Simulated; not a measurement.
## An added C started as a split pair with a Si atom in diamond Si, 65 atoms, charge +1

All numbers come from an electronic-structure code (PAW, plane waves, no spin–orbit coupling) at the single k point (¼, ¼, ¼) without its symmetry partners. The atoms were relaxed with PBEsol in a fixed cell; other functionals are single points on those atoms unless said otherwise. The valence top and gap of the host come from its small cell on a dense mesh, with the band extrema sought between the mesh points, lined up by the mean potential, PBEsol gap 0.46 eV, r²SCAN gap 0.76 eV. The charge correction uses an assumed dielectric constant of 11.7.

Cell: a = 10.866 Å, b = 10.866 Å, c = 10.866 Å, α = 90.00°, β = 90.00°, γ = 90.00°.

Nearest atoms after relaxation, from the placed atom (for vacancies from the middle of the vacant sites): Si at 1.87 Å, Si at 1.95 Å, Si at 1.97 Å, Si at 1.97 Å, Si at 3.34 Å, Si at 3.46 Å, Si at 3.49 Å, Si at 3.49 Å.

Chemical potentials μ are those of reference phases of the elements at zero temperature by the same functional (the usual solids, diamond for C, grey Sn, and the molecules H2, N2, O2, F2, Cl2, Br2 and S8).

```tsv
functional	E(defect) − E(host) − Σ nμ + q·E_VBM (eV)	monopole (eV)	alignment (eV)	formation energy at E_F = VBM (eV)	moment (μB)	wall time, shared host
PBEsol	3.59	0.16	0.08	3.83	1.0	41 s on NVIDIA H100 (relaxation)
r²SCAN	4.06	0.16	0.08	4.30	1.0	29 s on NVIDIA H100
```

(1) How does the monopole term follow by hand for this cubic cell?

r²SCAN one-electron levels near the gap (the ten most localised at most), from the host's valence top, not corrected for the charge's images:

| level (eV) | spin | filling | atoms sharing it | element of the atom with most weight |
| --- | --- | --- | --- | --- |
| -0.19 | up | 1.00 | 45.8 | spread |
| 0.09 | down | 0.00 | 21.9 | spread |
| 0.65 | up | 0.00 | 17.8 | Si |
| 0.68 | down | 0.00 | 18.9 | Si |
| 1.00 | up | 0.00 | 49.5 | spread |
| 1.02 | down | 0.00 | 49.6 | spread |

The charge may sit partly in a band of the host, at the cell's one k point and not at the band edge; then the formation energy is too high and the charge correction doesn't apply as it stands.

One k point and a cell of this size can leave errors of several tenths of an eV in such numbers.

Answers

(1) q²·α·e²/(4πε₀)/(2εL) with the Madelung constant α = 2.837 and e²/4πε₀ = 14.40 eV·Å: 1 × 2.837 × 14.40 / (2 × 11.7 × 10.866) = 0.16 eV.
